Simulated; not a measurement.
## Gap and volume across the zincblende alloy of GaAs and GaP

Calculated with an electronic-structure code (density functional theory, PAW, plane waves); no spin–orbit coupling unless a column names it. Quasirandom and random supercells of 64 atoms; x is the share of GaP. The table shows one arrangement for each x. Volume and atoms (shape held) relaxed with PBEsol at the single k point (¼, ¼, ¼) without its symmetry partners; gaps are single points at Γ of the supercell, onto which other points of the small cell's zone fold.

At some x further arrangements ran; their HSE06 gaps differ by up to 0.07 eV.

An indirect band minimum needn't fold onto Γ of this cell; where it doesn't, the gap shown is wider than the crystal's.

```json
{"x": "0.125", "volume per atom (Å³)": "22.31", "HSE06 gap (eV)": "1.61"}
{"x": "0.312", "volume per atom (Å³)": "21.82", "HSE06 gap (eV)": "1.86"}
{"x": "0.375", "volume per atom (Å³)": "21.65", "HSE06 gap (eV)": "1.91"}
{"x": "0.406", "volume per atom (Å³)": "21.58", "HSE06 gap (eV)": "1.95"}
{"x": "0.438", "volume per atom (Å³)": "21.50", "HSE06 gap (eV)": "1.92"}
{"x": "0.500", "volume per atom (Å³)": "21.33", "HSE06 gap (eV)": "2.09"}
{"x": "0.750", "volume per atom (Å³)": "20.71", "HSE06 gap (eV)": "2.14"}
{"x": "0.812", "volume per atom (Å³)": "20.56", "HSE06 gap (eV)": "2.10"}
{"x": "0.875", "volume per atom (Å³)": "20.40", "HSE06 gap (eV)": "2.18"}
```

Q: Cells of this size of pure GaAs and GaP have HSE06 gaps of 1.45 and 2.29 eV. What bowing b fits E(x) = (1 − x)E₀ + xE₁ − b·x(1 − x) to the rows shown?

A: With Δ the straight line less the computed gap and w = x(1 − x):

```tsv
x	line (eV)	Δ (eV)	w
0.125	1.56	-0.05	0.109
0.312	1.71	-0.15	0.215
0.375	1.77	-0.14	0.234
0.406	1.79	-0.16	0.241
0.438	1.82	-0.10	0.246
0.500	1.87	-0.22	0.250
0.750	2.08	-0.06	0.188
0.812	2.13	0.03	0.153
0.875	2.19	0.00	0.109
```

Least squares gives b = ΣwΔ/Σw² = -0.196/0.365 = -0.54 eV, with a residual of 0.06 eV (rms). A negative b is unusual for one kind of gap: it points to two kinds of gap, such as a direct and an indirect one, that cross along the series.

Q: Estimate the HSE06 gap and the volume of a cell at x = 0.562.

A: A line between the neighbours at x = 0.500 and 0.750 gives 2.10 eV. A straight line through the volumes, 22.61 − 2.53·x, gives 21.19 Å³. The run gave 2.05 eV and 21.18 Å³ per atom.

The volume shrinks almost linearly as phosphorus replaces the larger, isovalent arsenic, but the gap doesn't follow one smooth curve. It climbs steeply up to about the middle of the series and then nearly levels off. The small reversals at x = 0.438, 0.562 and 0.812 are within the spread between arrangements.

This shape fits the known change from a direct gap in GaAs to an indirect one in GaP. The conduction state at Γ is an s-like antibonding combination, which shorter bonds push up strongly. The states near X, with more p character, respond much less, so they probably take over as the lowest conduction states on the phosphorus-rich side. The fitted b therefore mostly describes the kink between two branches, and it shouldn't be read as the bowing of either, which is normally small and positive. Without the band edges' Γ and X weights, the composition of the crossing can't be pinned down from these gaps.

Run times: 29 of the runs behind this (inputs of 64 atoms) needed 3.8 s to 14 min of wall time each (median 14 s), on one NVIDIA GB300 or H100 GPU, with 4 to 11 threads of AMD EPYC 7R13 or Arm Neoverse V2. For example: PBE single point, 4.9 s on one NVIDIA H100 GPU, with 11 threads; HSE06 single point (11 runs), 29 s to 1.7 min each on one NVIDIA GB300 or H100 GPU, with 4 to 11 threads. Launch command of the longest: `dft run in.yaml --threads 8 --pin off --max-ram 76000MiB --runs-dir r --events-out ev --progress --plain --backend cuda --devices 0,`. This isn't a like-for-like benchmark. The hosts were shared, and the program was a development build.
